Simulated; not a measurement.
Theory: DFT PBE, scalar-relativistic, plane waves, PAW. All cells share a 420 eV cutoff and Γ-centred k meshes spaced at most about 0.3 Å⁻¹ (2π included). No spin polarisation.

Temperature and zero-point effects are left out.

Two relaxed structures of SiGe2:

A.

```
Si Ge
1.0
    -1.99662    1.99919    8.48489
     1.99662   -1.99919    8.48489
     1.99662    1.99919   -8.48489
Si Ge
2 4
Cartesian
  1.9966 0.9996 3.5799
  0.0000 0.9996 4.9050
  0.0000 0.9996 10.6725
  0.0000 2.9988 0.7265
  1.9966 0.9996 -2.1877
  1.9966 -0.9996 7.7584
```

B.

```
Si Ge
1.0
     3.99693    0.00000    0.00000
    -1.99846    3.46144    0.00000
     0.00000    0.00000    9.79720
Si Ge
2 4
Direct
  0.66667 0.33333 0.46240
  0.33333 0.66667 0.53760
  0.00000 0.00000 0.12665
  0.66667 0.33333 0.21441
  0.00000 0.00000 0.87335
  0.33333 0.66667 0.78559
```

Task: Which placement of the atoms is lower in energy, and by how much?

Result: A is lower, by 3 meV/atom. The two share one framework of sites and differ in which element sits where. A has Si and Ge ordered on diamond sites, space group Imma (No. 74), 22.6 Å³/atom and a gap of 0.41 eV on its mesh; B has Si and Ge ordered on diamond sites, space group P-3m1 (No. 164), 22.6 Å³/atom and a gap of 0.23 eV. Counting Ge atoms around Si (those within 1.25 times the shortest such distance or 1.15 times the sum of covalent radii, 1.27 where that leaves under three), A has Si 2 and B has Si 1. Both come from invented guesses.

Kohn–Sham gaps at this level usually fall short of measured ones. Cells relaxed within their symmetry can be saddle points.
